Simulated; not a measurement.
Steps from a short run of molecular dynamics on a 2×2×2 supercell (16 atoms) of InSb (CsCl type), relaxed with r2SCAN; forces from PBEsol in a plane-wave code, 2×2×2 mesh, Fermi-Dirac smearing of 0.026 eV, constant energy and volume (NVE), started at 300 K. Spin polarisation is off, nuclei are classical, and the run is far too short for thermal averages. The structure comes from a prototype and may be hypothetical.

Cell vectors in Å:
```
7.5380 0.0000 0.0000
0.0000 7.5380 0.0000
0.0000 0.0000 7.5380
```

Task: At 4 fs positions (Å), velocities (Å/fs) and forces (eV/Å) are
```
In -0.0054  0.0054  0.0108   -0.0014  0.0013  0.0027   -0.0032 -0.0127 -0.0168
Sb  1.8867  1.8863  1.8777    0.0006  0.0005 -0.0017    0.0072  0.0206  0.0208
In  0.0013  0.0038  3.7676    0.0003  0.0009 -0.0003   -0.0108 -0.0115  0.0023
Sb  1.8823  1.8738  5.6504   -0.0005 -0.0027 -0.0008    0.0060  0.0100 -0.0061
In -0.0064  3.7719 -0.0084   -0.0016  0.0007 -0.0021    0.0126 -0.0025  0.0087
Sb  1.8828  5.6551  1.8861   -0.0004  0.0004  0.0004    0.0018 -0.0005  0.0013
In  0.0025  3.7647  3.7695    0.0006 -0.0011  0.0001    0.0102  0.0071  0.0040
Sb  1.8883  5.6565  5.6503    0.0009  0.0008 -0.0008   -0.0145 -0.0148 -0.0016
In  3.7659  0.0031  0.0074   -0.0008  0.0008  0.0018    0.0173 -0.0053 -0.0032
Sb  5.6539  1.8780  1.8875    0.0001 -0.0016  0.0008   -0.0090 -0.0081 -0.0020
In  3.7690 -0.0026  3.7748    0.0000 -0.0006  0.0015    0.0083  0.0103 -0.0135
Sb  5.6554  1.8924  5.6497    0.0005  0.0020 -0.0009   -0.0094 -0.0160  0.0009
In  3.7676  3.7694 -0.0126   -0.0003  0.0001 -0.0032   -0.0029 -0.0046  0.0138
Sb  5.6526  5.6379  1.8924   -0.0002 -0.0039  0.0020   -0.0017  0.0220 -0.0060
In  3.7796  3.7695  3.7662    0.0027  0.0001 -0.0007   -0.0258 -0.0115  0.0062
Sb  5.6515  5.6630  5.6583   -0.0005  0.0024  0.0012    0.0140  0.0177 -0.0088
```
Where are the atoms one step (2 fs) later, and what forces do they feel?

Result:
```
In -0.0081  0.0081  0.0161   -0.0047 -0.0190 -0.0253
Sb  1.8878  1.8872  1.8743    0.0107  0.0312  0.0312
In  0.0020  0.0057  3.7669   -0.0162 -0.0173  0.0035
Sb  1.8812  1.8684  5.6489    0.0090  0.0147 -0.0089
In -0.0095  3.7734 -0.0126    0.0188 -0.0036  0.0131
Sb  1.8820  5.6560  1.8870    0.0026 -0.0007  0.0019
In  0.0037  3.7625  3.7698    0.0155  0.0105  0.0059
Sb  1.8902  5.6581  5.6487   -0.0217 -0.0222 -0.0023
In  3.7643  0.0046  0.0111    0.0257 -0.0081 -0.0050
Sb  5.6541  1.8748  1.8890   -0.0136 -0.0122 -0.0028
In  3.7690 -0.0038  3.7778    0.0125  0.0156 -0.0203
Sb  5.6564  1.8964  5.6478   -0.0141 -0.0240  0.0014
In  3.7670  3.7696 -0.0190   -0.0044 -0.0069  0.0206
Sb  5.6522  5.6301  1.8963   -0.0021  0.0333 -0.0093
In  3.7849  3.7698  3.7648   -0.0390 -0.0175  0.0095
Sb  5.6505  5.6678  5.6608    0.0210  0.0264 -0.0130
```
The temperature goes from 299.5 to 299.0 K.

Task: At 20 fs positions (Å), velocities (Å/fs) and forces (eV/Å) are
```
In -0.0272  0.0266  0.0533   -0.0014  0.0013  0.0026   -0.0110 -0.0617 -0.0875
Sb  1.8957  1.8940  1.8509    0.0006  0.0005 -0.0016    0.0310  0.1081  0.1021
In  0.0064  0.0186  3.7623    0.0003  0.0009 -0.0003   -0.0535 -0.0581  0.0116
Sb  1.8737  1.8312  5.6380   -0.0005 -0.0026 -0.0008    0.0299  0.0428 -0.0230
In -0.0315  3.7835 -0.0419   -0.0015  0.0007 -0.0021    0.0614 -0.0089  0.0446
Sb  1.8761  5.6619  1.8928   -0.0004  0.0004  0.0004    0.0081 -0.0004  0.0065
In  0.0128  3.7476  3.7717    0.0007 -0.0011  0.0001    0.0551  0.0325  0.0159
Sb  1.9031  5.6685  5.6375    0.0009  0.0007 -0.0008   -0.0713 -0.0721 -0.0059
In  3.7539  0.0152  0.0368   -0.0007  0.0007  0.0018    0.0790 -0.0309 -0.0220
Sb  5.6555  1.8519  1.8996    0.0001 -0.0016  0.0008   -0.0452 -0.0413 -0.0043
In  3.7692 -0.0125  3.7979    0.0000 -0.0006  0.0014    0.0440  0.0540 -0.0693
Sb  5.6630  1.9237  5.6347    0.0004  0.0019 -0.0009   -0.0470 -0.0815  0.0046
In  3.7622  3.7711 -0.0628   -0.0003  0.0001 -0.0031   -0.0164 -0.0213  0.0658
Sb  5.6492  5.5762  1.9238   -0.0002 -0.0038  0.0019    0.0039  0.1153 -0.0394
In  3.8214  3.7715  3.7554    0.0025  0.0001 -0.0007   -0.1359 -0.0620  0.0377
Sb  5.6439  5.7016  5.6777   -0.0004  0.0025  0.0012    0.0676  0.0853 -0.0374
```
Where are the atoms one step (2 fs) later, and what forces do they feel?

Result:
```
In -0.0299  0.0292  0.0585   -0.0110 -0.0676 -0.0966
Sb  1.8968  1.8951  1.8477    0.0333  0.1194  0.1117
In  0.0070  0.0204  3.7616   -0.0585 -0.0639  0.0127
Sb  1.8726  1.8259  5.6364    0.0329  0.0459 -0.0242
In -0.0345  3.7850 -0.0461    0.0673 -0.0093  0.0492
Sb  1.8752  5.6627  1.8936    0.0089  0.0001  0.0071
In  0.0141  3.7455  3.7720    0.0610  0.0354  0.0169
Sb  1.9048  5.6699  5.6359   -0.0781 -0.0790 -0.0060
In  3.7524  0.0167  0.0404    0.0857 -0.0346 -0.0250
Sb  5.6556  1.8486  1.9011   -0.0496 -0.0452 -0.0039
In  3.7693 -0.0137  3.8007    0.0486  0.0595 -0.0765
Sb  5.6639  1.9275  5.6328   -0.0516 -0.0896  0.0052
In  3.7615  3.7712 -0.0690   -0.0182 -0.0230  0.0720
Sb  5.6488  5.5686  1.9277    0.0060  0.1274 -0.0448
In  3.8265  3.7716  3.7541   -0.1503 -0.0686  0.0426
Sb  5.6430  5.7065  5.6800    0.0738  0.0931 -0.0402
```
The temperature goes from 288.5 to 286.1 K.

Cost: the PBEsol dynamics run behind this (16 atoms in its input) took 3.8 min on 4 threads of Intel Xeon at 2.5 GHz (Skylake/Cascade Lake), with a peak memory of 1.9 GiB. The command was `dft run input.yaml --threads 4 --pin off --max-ram 3686MiB --backend cpu --events-out ev --progress --plain --runs-dir out`. The host was shared, and the program was a development build.
